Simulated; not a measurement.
The cell is SrClBr (Janus 1T monolayer); cell and atoms were relaxed with r2SCAN. The sheet's in-plane cell has a = 4.494 Å, b = 4.494 Å (γ = 120.0°), and its outermost atoms lie 2.96 Å apart along the normal. Sr has 3 Cl at 2.93 Å and 3 Br at 3.05 Å; Cl has 3 Sr at 2.93 Å; Br has 3 Sr at 3.05 Å.

```xyz
3
Lattice="4.4938 0.0000 0.0000 -2.2469 3.8917 0.0000 0.0000 0.0000 30.8879" Properties=species:S:1:pos:R:3 pbc="T T F"
Sr    0.0000    0.0000    9.0853
Cl    0.0000    2.5945   10.4377
Br    2.2469    1.2972    7.4770
```
Two periodic directions, a and b.

4 runs of a PAW code on this cell differ in the functional (and in the settings that go with it). Levels are in eV from each run's valence top; v1 is the last filled band, c1 the first empty one.

Run A, mean stress -1.4 N/m (compression positive):
```
point     v2     v1    c1    c2
    Γ   0.00   0.00  5.07  6.27
    M  -0.28  -0.18  5.46  7.00
    K  -0.42  -0.23  6.41  6.42
```

Run B, mean stress +0.3 N/m (compression positive):
```
point     v2     v1    c1    c2
    Γ   0.00   0.00  5.36  6.47
    M  -0.26  -0.17  5.70  7.19
    K  -0.40  -0.22  6.61  6.64
```

Run C, mean stress -0.1 N/m (compression positive):
```
point     v2     v1    c1    c2
    Γ   0.00   0.00  7.71  8.92
    M  -0.28  -0.18  8.07  9.71
    K  -0.45  -0.23  9.08  9.11
```

Run D, mean stress +0.1 N/m (compression positive):
```
point     v2     v1    c1    c2
    Γ   0.00   0.00  7.27  8.48
    M  -0.28  -0.18  7.73  9.30
    K  -0.44  -0.23  8.72  8.74
```

Problem. Match the runs to LDA, PBE, PBE0, r2SCAN0.

Solution. A is LDA, B is PBE, C is r2SCAN0, D is PBE0. In order of the gap: LDA 5.07, PBE 5.36, PBE0 7.27, r2SCAN0 7.71 eV.

Simulation only: spin-unpolarised, and no claim that this is the phase found in nature.

Spin-orbit coupling is left out.

The stress of a hybrid is loosely converged in these runs.

The meshes of the hybrids are coarse, so their gaps aren't converged to the digits shown.

Wall-clock times with 3 atoms in the input: LDA single point, 1.8 s; PBE band structure, 2.9 s; PBE relaxation, 8.7 s; r2SCAN relaxation, 17 s; PBE0 single point, 84 s; r2SCAN0 single point, 2.1 min. They ran on 4 threads of Intel Xeon 6975P-C (Granite Rapids). Launch command: `dft run input.yaml --threads 4 --pin off --max-ram 5529MiB --backend cpu --events-out ev --progress --plain --runs-dir out`. The times give a sense of scale, and aren't a controlled comparison. The hosts were shared, and the program was a development build.
